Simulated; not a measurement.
# Calculated Fe-57 Mössbauer parameters for LiFePO₄

Cell: a measured structure from the Crystallography Open Database (COD), ions relaxed with PBE at fixed cell.

```xyz
28
Lattice="10.3244 0.0000 0.0000 0.0000 6.0064 0.0000 0.0000 0.0000 4.6901" Properties=species:S:1:pos:R:3 pbc="T T T"
Li    0.0000    0.0000    0.0000
Li    5.1622    0.0000    2.3451
Li    5.1622    3.0032    2.3451
Li    0.0000    3.0032    0.0000
Fe    2.9091    1.5016    4.5701
Fe    2.2531    4.5048    2.2250
Fe    8.0713    1.5016    2.4651
Fe    7.4153    4.5048    0.1200
P     0.9738    1.5016    1.9695
P     4.1884    4.5048    4.3146
P     6.1360    1.5016    0.3755
P     9.3506    4.5048    2.7206
O     0.9749    1.5016    3.5043
O     4.1873    4.5048    1.1593
O     6.1371    1.5016    3.5308
O     9.3495    4.5048    1.1858
O     4.7061    1.5016    0.9876
O     0.4561    4.5048    3.3326
O     9.8683    1.5016    1.3575
O     5.6183    4.5048    3.7025
O     1.7172    0.2659    1.3407
O     3.4450    5.7405    3.6857
O     6.8794    2.7373    1.0044
O     8.6072    3.2691    3.3494
O     8.6072    5.7405    3.3494
O     6.8794    0.2659    1.0044
O     3.4450    3.2691    3.6857
O     1.7172    2.7373    1.3407
```

Atoms are numbered from 1 in the order listed; like atoms form one site, named after its first atom.

The numbers come from a DFT calculation (PBE, plane waves and PAW, scalar-relativistic, collinear spin, 420 eV cutoff, Γ-centred 3×4×5 k-points, Fermi–Dirac smearing 0.02 eV). Start moments as typed (μB): 0 0 0 0 4 4 -4 -4 0 0 0 0 0 0 0 0 0 0 0 0 0 0 0 0 0 0 0 0 by atom.

Isomer shifts (against α-Fe) follow from the electron density at the nucleus, δ = α(ρ − ρ₀), with α = -0.366 mm s⁻¹ a₀³ and ρ₀ = 14904.00 a₀⁻³ from a line fitted to 10 measured compounds at this level of theory (rms miss 0.11 mm/s). ΔE_Q = ½eQV_zz(1 + η²/3)^½ with Q = 0.160 b for the 14.4 keV state. B_c is the Fermi-contact field along the atom's own moment; orbital and dipolar fields are not included.

(1) Where do the absorption lines lie when the magnetic splitting is averaged out (above the ordering temperature, with the gradients of this state)?

(2) And the six lines of Fe from the contact field alone, leaving the quadrupole term aside?

Answers

(1) Fe (4 atoms a cell): δ = 1.31, |ΔE_Q| = 2.48 mm/s, a doublet at 0.07 and 2.55 mm/s.

(2) With |B_c| = 29.4 T and nuclear moments 0.090604 and -0.15532 μN the lines lie at -3.43, -1.43, 0.56, 2.06, 4.06, 6.06 mm/s, in the ratio 3:2:1:1:2:3 for a powder.

Runs of this kind can end above the lowest electronic state. With these PAW files V_zz is typically within 2 to 3 % of all-electron values, but misses above 10 % occur on Fe. With a gap of 0.4 eV on this mesh, the gradients can still move by some per cent as the k-mesh gets denser. The magnetic order is the one that the run reached from its start moments, not necessarily the measured one; the program found signs of a lower order. Semilocal functionals underestimate the core's spin polarisation, so contact fields of ionic iron come out too small in magnitude.

The run took 1.9 min of wall time (7.2 min of CPU time) and 1.8 GiB at its peak, on 4 threads of Intel Xeon Platinum 8259CL CPU @ 2.50GHz (Skylake/Cascade Lake) (x86_64; 16 cores open to the job, memory cap 10.0 GiB, no GPU), a shared host with a load of 0.6 a core.
